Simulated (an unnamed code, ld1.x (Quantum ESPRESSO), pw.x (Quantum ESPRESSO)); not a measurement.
## From atom to crystal: RRKJ potential for osmium (Os)

| Item | Value |
| --- | --- |
| Element | Os (Z = 76) |
| Generator | ld1.x (Quantum ESPRESSO) 7.5 |
| Type | norm-conserving RRKJ (Kleinman–Bylander form) |
| Functional | PBE |
| Relativity | scalar-relativistic |
| Frozen core | [Xe] 4f14 |
| Valence charge | 8 |
| Reference configuration | 5d6 6s2 6p0 |
| Partial waves | 6s (bound): rc 3.54 bohr; 6p (bound, empty): rc 3.70 bohr; 5d (bound): rc 1.40 bohr; 5f channel at 0.2 Ry: rc 2.95 bohr |
| Local potential | all-electron potential smoothed inside 3.45 bohr (lloc = -1) |
| Core correction | Bessel-smoothed model core, default radius (core density twice the valence density) |
| rho0 | 0.001 |

Crystal test: sc Os in pw.x 7.5, no spin, 13³ k-points, Fermi–Dirac smearing 0.01 Ry, cutoffs 120/480 Ry. The reference is all-electron LAPW (unnamed code) with the same functional, mesh and smearing; V0 and B0 come from Birch–Murnaghan fits to the pressures at five volumes. Errors are pseudo minus all-electron; Δ is the rms difference of the E(V) curves that follow from these fits, minima aligned, over ±6 % about the mean V0. Mesh and smearing are coarse, so the numbers serve the comparison and aren't converged zero-temperature values; the lattice is a test structure that the element need not adopt.

All-electron: a0 = 2.558 Å (V0 = 16.75 Å³/atom), B0 = 267.5 GPa.

How far does the potential miss the all-electron equation of state?

mean pressure error (GPa): +3.84; a0 (Å): 2.571; a0 error (%): +0.48; B0 error (%): -3.0; Δ (meV/atom): 13.8. The largest radius (3.70 bohr) exceeds half the bond length (2.42 bohr), so the spheres overlap, which is one possible source of error among others. Atomic configuration tests: 1 of 7 tests not solved or not reliable.

| V (Å³/atom) | P all-electron (GPa) | P pseudo (GPa) |
| --- | --- | --- |
| 15.904 | 15.62 | 19.94 |
| 16.322 | 7.31 | 11.39 |
| 16.741 | 0.11 | 3.94 |
| 17.160 | -6.14 | -2.54 |
| 17.578 | -11.55 | -8.18 |

At the middle volume, how do free energy and pressure move when the wave cutoff is lowered (ecutrho kept at four times it)?

| cutoff (Ry) | shift of F (meV/atom) | shift of P (GPa) |
| --- | --- | --- |
| 54 | +766.8 | -16.25 |
| 72 | +142.9 | -7.78 |
| 96 | +3.3 | +0.05 |

The run at the middle volume (84 k-points, 6 iterations) took about 17 s on one core of a shared host (Neoverse-V2, 96 threads, 742 GiB, load 42).
